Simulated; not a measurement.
Theory: DFT PBE, scalar-relativistic, plane waves, PAW. All cells share a 420 eV cutoff and Γ-centred k meshes spaced at most about 0.3 Å⁻¹ (2π included). No spin polarisation.

These are static total energies at zero pressure.

Question: Which of these relaxed structures of Mg₃TeSe₂ is the lowest in energy?
A.

```cif
data_structure
_symmetry_space_group_name_H-M 'R-3m:H'
_symmetry_Int_Tables_number 166
_cell_length_a 7.0849
_cell_length_b 7.0849
_cell_length_c 12.9923
_cell_angle_alpha 90.000
_cell_angle_beta 90.000
_cell_angle_gamma 120.000
_cell_volume 564.78
loop_
_atom_site_label
_atom_site_type_symbol
_atom_site_symmetry_multiplicity
_atom_site_Wyckoff_symbol
_atom_site_fract_x
_atom_site_fract_y
_atom_site_fract_z
_atom_site_occupancy
Mg1 Mg 9 d 0.83333 0.16667 0.16667 1
Te1 Te 3 a 0.00000 0.00000 0.00000 1
Se1 Se 6 c 0.33333 0.66667 0.37947 1
```

B.

```cif
data_structure
_symmetry_space_group_name_H-M 'P-3m1'
_symmetry_Int_Tables_number 164
_cell_length_a 4.0077
_cell_length_b 4.0077
_cell_length_c 9.8230
_cell_angle_alpha 90.000
_cell_angle_beta 90.000
_cell_angle_gamma 120.000
_cell_volume 136.64
loop_
_atom_site_label
_atom_site_type_symbol
_atom_site_symmetry_multiplicity
_atom_site_Wyckoff_symbol
_atom_site_fract_x
_atom_site_fract_y
_atom_site_fract_z
_atom_site_occupancy
Mg1 Mg 2 d 0.33333 0.66667 0.18174 1
Mg2 Mg 1 b 0.00000 0.00000 0.50000 1
Te1 Te 1 a 0.00000 0.00000 0.00000 1
Se1 Se 2 d 0.33333 0.66667 0.65934 1
```

C.

```cif
data_structure
_symmetry_space_group_name_H-M 'P-4m2'
_symmetry_Int_Tables_number 115
_cell_length_a 3.8906
_cell_length_b 3.8906
_cell_length_c 11.7387
_cell_angle_alpha 90.000
_cell_angle_beta 90.000
_cell_angle_gamma 90.000
_cell_volume 177.69
loop_
_atom_site_label
_atom_site_type_symbol
_atom_site_symmetry_multiplicity
_atom_site_Wyckoff_symbol
_atom_site_fract_x
_atom_site_fract_y
_atom_site_fract_z
_atom_site_occupancy
Mg1 Mg 1 b 0.50000 0.50000 0.00000 1
Mg2 Mg 2 g 0.00000 0.50000 0.40464 1
Te1 Te 1 a 0.00000 0.00000 0.00000 1
Se1 Se 2 g 0.00000 0.50000 0.63030 1
```

Answer: B. The next of these, C, lies 179 meV/atom higher. Forms: B P-3m1; C P-4m2; A R-3m. Counting Se or Te atoms around Mg (for each partner element, those within 1.25 times its shortest distance or 1.15 times the sum of covalent radii, where it is the nearest in units of that sum or under 1.3; a slash parts the counts of unlike sites): B has Mg 6; C has Mg 4/5; A has Mg 4. All come from invented guesses.

Weakly bound directions are ill-defined at this level, which has no dispersion term (P-4m2), and this can change margins and order among such cells. These runs have no spin–orbit coupling, which can matter for Te. Cells relaxed within their symmetry can be saddle points. Some types were kept out of the candidates beforehand, so the set may lack a known form.
